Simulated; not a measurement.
An input:

```yaml
crystal:
  lattice:
    - [0.0, 1.7380692641, 1.7380692641]
    - [1.7380692641, 0.0, 1.7380692641]
    - [1.7380692641, 1.7380692641, 0.0]
  atoms:
    - { symbol: Ni, position: [0.0, 0.0, 0.0], spin: 0.807 }
hamiltonian:
  xc: r2scan
  pseudopotentials:
    kind: paw
    paw:
      Ni: "pseudopotentials/Ni.paw"
basis:
  ecutwfc: 500
  fft_grid_basis: typed
kpoints:
  mp_grid: { grid: [15, 15, 15], shift: [0, 0, 0] }
magnetization:
  spin_polarized: true
scf:
  occupations: { method: cold, width: 0.2 }
  lower_state_search: "off"
output:
  stress: true
  write_density: true
  write_potential: true
  elf: true
  volumetric_format: npy
```

Output

```
Engine: dft, x86_64-unknown-linux-gnu
Pseudopotentials: kind: paw
Pseudopotential: Ni, paw, valence charge 18, recommended cutoff 500 eV (meta_gga) 
Functional definition: r2SCAN
  parameter k0 = 0.174
  parameter k1 = 0.065
  parameter a1 = 4.9479
  exchange = r2scan_x(k0 = k0, k1 = k1, a1 = a1)
  correlation = r2scan_c
Crystal: 1 atoms, lattice volume = 10.501 Å³
Basis set: ecut = 500 eV, 283 PW (Γ), exchange–correlation on 72×72×72 points (64 copies of the dense FFT grid, shifted against one another)
Bands: 14, of which v1, the nominal top of the filled ones, is band 9 counted from 1 (8 counted from 0)
Symmetry: 48 space group operations
Space group: Fm-3m (ITA 225), of the structure as read, at distance tolerance 2.2e-5 Å
Magnetic group: BNS 225.116 (UNI 1618), of the structure as read, at distance tolerance 2.2e-5 Å
k-points: 120 of 3375
Non-local potential: Ni, projectors of the file, l = 0: 3, l = 1: 2, l = 2: 3, l = 3: 1
PAW form: soft (Blöchl's): semilocal exchange-correlation on the pseudo side does not see the compensation charge
PAW frozen core: Ni, regenerated for the run's functional (the file was generated under x = pbe(κ = 0.804, μ = 0.2195149727645171), c = pbe(β = 0.06672455060314922))
PAW one-centre angular grid: Ni, 590 points (default); XC on 160 Gauss nodes
Initial density: superposition of atomic densities (chi_scale 0.1, normalization cell)
Starting moments: Σ|m| = 0.807 μB on 1 of 1 site
Initial wavefunctions: pseudopotential atomic-orbital guess
Functional: x = r2scan, c = r2scan; τ floored in thin density (d = 2e-4 eV/Å³)
iter 1 solved again at ethr=4.28e-4 eV; its pass at ethr=3.10e-3 eV (dr2=7.71e-2 eV) is discarded
SCF iter   1: F=—  HF=-5845.133487 eV  |F-HF|=—  |Δ(HF+E_count)|=         —  Δρ=2.86e-2 (↑2.86e-2 ↓1.84e-2)  dr2=7.62e-2  dr2_τ=7.48e-3  dr2_m=1.38e-2  M=0.690 μB ∫|m|=0.731 μB  β_m=0.30  ethr=4.28e-4  ⟨swp⟩=1.0  Hψ=22703  notcnv=0
SCF iter   2: F=—  HF=-5845.228274 eV  |F-HF|=—  |Δ(HF+E_count)|=   9.48e-2  S|Δr|=    0.00e0  Δρ=1.44e-2 (↑1.42e-2 ↓1.44e-2)  dr2=6.45e-3  dr2_τ=3.35e-4  dr2_m=1.21e-2  M=0.694 μB ∫|m|=0.752 μB  β_m=0.30  ethr=4.23e-4  ⟨swp⟩=2.4  Hψ=5728  notcnv=0  κ⁻¹=1.0e0(r=1)
SCF iter   3: F=—  HF=-5845.252143 eV  |F-HF|=—  |Δ(HF+E_count)|=   2.39e-2  S|Δr|=    0.00e0  Δρ=1.33e-2 (↑1.33e-2 ↓1.15e-2)  dr2=6.65e-3  dr2_τ=1.20e-4  dr2_m=9.25e-3  M=0.691 μB ∫|m|=0.766 μB  β_m=1.00  ethr=3.58e-5  ⟨swp⟩=2.4  Hψ=5374  notcnv=0  κ⁻¹=6.3e-3(r=2)
SCF iter   4: F=—  HF=-5845.270472 eV  |F-HF|=—  |Δ(HF+E_count)|=   1.83e-2  S|Δr|=    0.00e0  Δρ=7.37e-3 (↑2.98e-3 ↓7.37e-3)  dr2=7.98e-4  dr2_τ=2.65e-5  dr2_m=2.55e-3  M=0.687 μB ∫|m|=0.805 μB  β_m=1.00  ethr=3.58e-5  ⟨swp⟩=2.0  Hψ=6424  notcnv=0  κ⁻¹=5.7e-4(r=3)
...
SCF iter  12: F=—  HF=-5845.291612 eV  |F-HF|=—  |Δ(HF+E_count)|=   1.58e-3  S|Δr|=    0.00e0  Δρ=3.25e-4 (↑2.94e-4 ↓3.25e-4)  dr2=3.64e-6  dr2_τ=1.32e-7  dr2_m=1.47e-6  M=0.705 μB ∫|m|=0.866 μB  β_m=1.20  ethr=2.31e-7  ⟨swp⟩=2.0  Hψ=5485  notcnv=0  κ⁻¹=5.1e-3(r=3)
SCF iter  13: F=—  HF=-5845.291839 eV  |F-HF|=—  |Δ(HF+E_count)|=   2.28e-4  S|Δr|=    0.00e0  Δρ=9.71e-5 (↑9.71e-5 ↓3.09e-5)  dr2=3.58e-7  dr2_τ=3.48e-9  dr2_m=3.46e-7  M=0.708 μB ∫|m|=0.871 μB  β_m=1.20  ethr=2.02e-8  ⟨swp⟩=2.5  Hψ=6182  notcnv=0  κ⁻¹=6.1e-4(r=4)
SCF iter  14: F=—  HF=-5845.291841 eV  |F-HF|=—  |Δ(HF+E_count)|=   1.37e-6  S|Δr|=    0.00e0  Δρ=5.26e-5 (↑5.26e-5 ↓2.41e-5)  dr2=1.03e-7  dr2_τ=6.57e-10  dr2_m=1.23e-7  M=0.708 μB ∫|m|=0.872 μB  β_m=1.20  ethr=1.99e-9  ⟨swp⟩=2.5  Hψ=5551  notcnv=0  κ⁻¹=4.0e-5(r=5)
SCF iter  15: F=—  HF=-5845.291844 eV  |F-HF|=—  |Δ(HF+E_count)|=   3.04e-6  S|Δr|=    0.00e0  Δρ=2.99e-5 (↑2.99e-5 ↓2.34e-5)  dr2=1.07e-8  dr2_τ=1.33e-10  dr2_m=6.47e-8  M=0.708 μB ∫|m|=0.872 μB  β_m=1.20  ethr=5.56e-10  ⟨swp⟩=10.9  Hψ=25059  notcnv=0  κ⁻¹=7.4e-6(r=6)
SCF iter  16: F=—  HF=-5845.291846 eV  |F-HF|=—  |Δ(HF+E_count)|=   1.70e-6  S|Δr|=    0.00e0  Δρ=2.20e-5 (↑7.55e-6 ↓2.20e-5)  dr2=1.83e-8  dr2_τ=4.20e-11  dr2_m=1.98e-8  M=0.708 μB ∫|m|=0.873 μB  β_m=1.20  ethr=5.94e-11  ⟨swp⟩=9.5  Hψ=24242  notcnv=0  κ⁻¹=4.6e-7(r=7)
SCF iter  17: F=—  HF=-5845.291846 eV  |F-HF|=—  |Δ(HF+E_count)|=   4.32e-7  S|Δr|=    0.00e0  Δρ=8.80e-6 (↑4.04e-6 ↓8.80e-6)  dr2=2.12e-9  dr2_τ=9.76e-12  dr2_m=3.85e-9  M=0.709 μB ∫|m|=0.873 μB  β_m=1.20  ethr=5.94e-11  ⟨swp⟩=7.5  Hψ=18008  notcnv=0  κ⁻¹=1.7e-7(r=8)
SCF iter  18: F=-5845.291846 eV  HF=-5845.291846 eV  |F-HF|=2.67e-8  |Δ(HF+E_count)|=   2.07e-7  S|Δr|=    0.00e0  Δρ=3.02e-6 (↑3.02e-6 ↓2.39e-6)  dr2=2.47e-11  dr2_τ=9.03e-13  dr2_m=7.01e-10  M=0.709 μB ∫|m|=0.873 μB  ethr=1.18e-11  ⟨swp⟩=8.0  Hψ=20452  notcnv=0
SCF 1 converged in 18 iterations: F = -5845.291846 eV  dr2 = 2.47e-11
this state was not tested for a lower state beside it, because cold or Methfessel-Paxton smearing, or corrected tetrahedra, fill the levels in a way that the test cannot read (fill_not_monotonic; see scf.lower_state_search)
SCF converged after 18 iterations
Magnetization: 0.7086 μB (9.3543 up, 8.6457 down)
Absolute magnetization: 0.8739 μB (∫|ρ↑−ρ↓|, with the PAW one-centre terms)
Spin contamination: 0.0188 ħ² per cell (⟨S²⟩ above its minimum at these occupations)
Per-site moments (μB) at R_I (Å): [(0.7741721277526542, 1.0139254643240434)]
Free energy (F): -5845.291846 eV
Harris-Foulkes:  -5845.291846 eV  (|F-HF|=2.67e-8)
Internal energy: -5845.290805 eV  (E = F + TS)
E sigma→0 (E₀):  -5845.291499 eV
Entropy (-TS):   -0.001041 eV (-1.041 meV/atom)
Fermi energy:    18.924159 eV
--- Per-component energies (eV) ---
  E_band       = -297.228488
  E_kinetic    = 282.324684
  E_local      = -3384.308153  (includes V_loc(G=0)·N_el)
  E_nonlocal   = 640.063827
  E_hartree    = 1416.587883
  E_xc         = -78.982500
  E_vxc        = -117.273797  (∫ρ·V_xc dr)
  E_paw        = -1643.899760  (= ΣΔE_a)
  E_vpaw       = -559.911509  (= ΣTr[D̂ρ^β])
  E_aug_tail   = 0.000240  (compensation charges beyond the density's cutoff)
  E_vtau       = 8.700792  (kinetic-family band-sum trace: ∫τ·v_τ [+ j·A + Jᵃ·Aᵃ] dr)
  E_ewald      = -3076.776958
  E_core_change = -0.300069  (= ΣΔE_core)
  E_smearing   = -0.001041  (= −TS)
  E_closure    = 0.000000  (closes the sum)
  Σ components = -5845.291846   (vs F -5845.291846, Δ=0.00e0)
--- Stress (GPa, compression-positive) ---
       -0.074923       0.000000      -0.000000
        0.000000      -0.074923       0.000000
       -0.000000       0.000000      -0.074923
  P = ⅓ Tr σ = -0.0749 GPa (-0.749 kbar)
--- Band table (eV; the first three rows and the last of 240) ---
  k-point 0 ↑: bands = ["-88.8813", "-47.6381", "-47.6381", "-47.6381", "9.1444", "15.8716", "15.8716", "15.8716", "17.2374", "17.2374", "43.4923", "47.9722", "47.9722", "47.9722"]
  k-point 1 ↑: bands = ["-88.8795", "-47.6491", "-47.6397", "-47.6397", "9.3296", "15.8246", "15.9129", "15.9129", "17.2199", "17.2199", "42.8899", "45.8622", "47.4933", "47.4933"]
  k-point 2 ↑: bands = ["-88.8747", "-47.6801", "-47.6441", "-47.6441", "9.8726", "15.7043", "16.0158", "16.0158", "17.1873", "17.1873", "40.2026", "44.6540", "46.7005", "46.7005"]
  k-point 119 ↓: bands = ["-87.5196", "-46.5329", "-46.5206", "-46.4474", "15.0015", "16.0283", "16.3883", "17.8858", "19.4658", "26.7022", "26.9292", "29.7887", "31.5458", "49.1619"]
```

Launched by

```sh
dft run input.yaml --threads 2 --pin off --max-ram 5120MiB --backend cpu --events-out ev --progress --plain --runs-dir out
```

On 2 threads of Intel(R) Xeon(R) Platinum 8488C (Sapphire Rapids) (shared host) this took about 3.8 s of wall time and 7.1 s of CPU time, with 0.36 GiB at the peak.
